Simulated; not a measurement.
# Two runs on YAs

The structure comes from a relaxation in the same program, started in the rocksalt type, and has space group Fm-3m. Whether it is a known phase or the ground state wasn't checked.

First run: DFT, r2SCAN, PAW with the program's default frozen-core files, scalar-relativistic.

Command: `dft run input.yaml --threads 1 --pin off --max-ram 2048MiB --backend cpu --events-out ev --progress --plain --runs-dir out` The run took about 11 s on 1 thread of a shared machine.

```yaml
crystal:
  lattice:
    - [0.0, 2.9128388846, 2.9128388846]
    - [2.9128388846, 0.0, 2.9128388846]
    - [2.9128388846, 2.9128388846, 0.0]
  atoms:
    - { symbol: "Y", position: [0.0, 0.0, 0.0] }
    - { symbol: As, position: [0.5, 0.5, 0.5] }
kpoints:
  mp_grid: { grid: [11, 11, 11] }
  band_path:
    path:
      - [0.0, 0.0, 0.0]
      - [0.5, 0.0, 0.5]
      - [0.625, 0.25, 0.625]
      - [0.375, 0.375, 0.75]
      - [0.0, 0.0, 0.0]
      - [0.5, 0.5, 0.5]
      - [0.5, 0.25, 0.75]
      - [0.5, 0.0, 0.5]
    npoints: 5
scf:
  occupations: { method: fermi_dirac, width: 0.05 }
hamiltonian:
  xc: r2scan
  pseudopotentials: { kind: paw }
output:
  forces: true
  stress: true
  eigenvalues: true
  efg: { contact_densities: true }
```

Result: converged; pressure -0.04 GPa; no gap on the k mesh; 7 SCF iterations.

A second input differs as follows:

```diff
@@ -22,4 +22,5 @@
 scf:
   occupations: { method: fermi_dirac, width: 0.05 }
+  max_iter: 60
 hamiltonian:
   xc: r2scan
@@ -30,3 +31,6 @@
   eigenvalues: true
   efg: { contact_densities: true }
+magnetization:
+  spin_polarized: true
+  initial_magnetization: 40
```

Task: Does the change harm the result?

Result: Not here: the run converged; energy at zero smearing 0.0 meV/atom from the first run; pressure -0.04 GPa; moment 0.00 μB; 18 SCF iterations, so the odd setting did no harm in this case.
